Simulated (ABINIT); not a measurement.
The system is TaGe2.

```xyz
3
Lattice="4.3291 0.0000 0.0000 -2.1646 3.7491 0.0000 0.0000 0.0000 3.0405" Properties=species:S:1:pos:R:3 pbc="T T T"
Ta    0.0000    0.0000    0.0000
Ge    0.0000    2.4994    1.5203
Ge    2.1646    1.2497    1.5203
```

The cell was built by a generator and needn't be a form met in nature.

```yaml
Program: ABINIT 10.8.3 (patched build)
Task: single point
Functional: PBE
Potentials_or_basis: JTH PAW PBE v2.0
Cutoff: 599 eV
k_mesh: 7 × 7 × 9
Occupations: fermi-dirac, width 0.05 eV
Spin: no spin polarisation
```

On this cell: pressure 7.0 GPa; largest force under 0.003 eV/Å; band gap on the k mesh none (metal or under the smearing width).

The same run follows on a disturbed copy (atoms moved at random, drawn with an rms of 0.05 Å):

```
CELL_PARAMETERS angstrom
4.32912 0.00000 0.00000
-2.16456 3.74913 0.00000
0.00000 0.00000 3.04053
ATOMIC_POSITIONS crystal
Ta 0.98906 0.98663 0.99120
Ge 0.32831 0.65942 0.48784
Ge 0.65695 0.32011 0.48257
```

Problem. What does the disturbed cell give?

Solution. The energy (extrapolated to zero smearing) moves by +0.9 meV/atom; pressure 7.0 GPa; largest force 0.224 eV/Å; band gap on the k mesh none (metal or under the smearing width).

Forces in eV/Å, atoms in the order of the input:
```
Ta   0.034  0.038  0.014
Ge  -0.077 -0.211  0.008
Ge   0.043  0.172 -0.022
```

Stress tensor (GPa, compression positive):
```
 15.24  -0.17   0.00
 -0.17  16.30   0.00
  0.00   0.00 -10.53
```

Run times: of two timed runs behind this (PBE single point; inputs of 3 atoms), the shorter needed 1.8 min of wall time and the longer 12 min, on one thread of Intel Xeon Platinum 8175M (Skylake/Cascade Lake). Launch command: `abinit run.abi > log 2>&1`. The hosts were shared, so the times are rough.
